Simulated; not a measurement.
# Relaxing an invented Mg3O2 structure

These are results of DFT PBE, scalar-relativistic, plane waves, PAW, not measurements. Cutoff 420 eV, Gaussian smearing, Γ-centred meshes. Cell and atoms relax first on a coarse mesh, the cell is then made exact in the group found at 0.06 to 0.08 Å, and last on a converged mesh; the steps can't lower the symmetry of their start. No spin polarisation.

This trial cell of Mg3O2 was written down by chemical analogy (I4/mmm, No. 139). Its size is a guess.

Space group I4/mmm (No. 139). a = 3.050 Å, b = 3.050 Å, c = 14.200 Å, α = 90.00°, β = 90.00°, γ = 90.00°
| atom | site | symmetry | x | y | z |
| --- | --- | --- | --- | --- | --- |
| Mg | 4e | 4mm | 0.5000 | 0.5000 | 0.1750 |
| Mg | 2a | 4/mmm | 0.0000 | 0.0000 | 0.0000 |
| O | 4e | 4mm | 0.5000 | 0.5000 | 0.3250 |

Energies over the elements count from the elements' standard structures at the same level (O₂ as a molecule), with no fitted energy shifts.

**Question.** What does it relax into?

**Answer.** The symmetry stays I4/mmm (No. 139). The volume per atom shrinks by 8.3 %, from 13.2 to 12.1 Å³. The shortest distance stays 2.13 Å (Mg–O). Conventional cell: a = 3.017 Å, c = 13.308 Å. Mg on a site of symmetry 4mm is surrounded by 5 O at 2.13–2.14 Å; Mg on a site of symmetry 4/mmm is surrounded by 2 O at 2.26 Å; around O lie 6 Mg at 2.13–2.26 Å.

```xyz
5
Lattice="-1.5086 1.5086 6.6538 1.5086 -1.5086 6.6538 1.5086 1.5086 -6.6538" Properties=species:S:1:pos:R:3 pbc="T T T"
Mg    0.0000    0.0000    8.9086
Mg    0.0000    0.0000    4.3989
Mg    0.0000    0.0000    0.0000
O     0.0000    0.0000   11.0451
O     0.0000    0.0000    2.2625
```

**Question.** How does it come out in energy, and is it a metal?

**Answer.** The energy over the elements is −1.96 eV/atom and the gap on the 14×14×14 mesh of the 5-atom cell is 0 eV (a metal).

The last run used Gaussian smearing of 0.10 eV. Symmetry constrained the relaxation, so the result can be a saddle point. Another cell of the same search, in R-3m, lies 50 meV/atom lower, so this cell isn't the stable form at this level.

Wall-clock times with 5 atoms in the input, where recorded: PBE single point (2 runs), 21 to 26 s each; PBE cell relaxation (3 runs), 31 s to 2.9 min each. They ran on one thread of AMD EPYC (Zen 3). Launch command: `dft run input.yaml --threads 1 --pin off --max-ram 2560MiB --backend cpu --events-out ev --progress --plain --runs-dir out`. Each time covers all that its run computed. The hosts were shared with other jobs. The program was a development build.
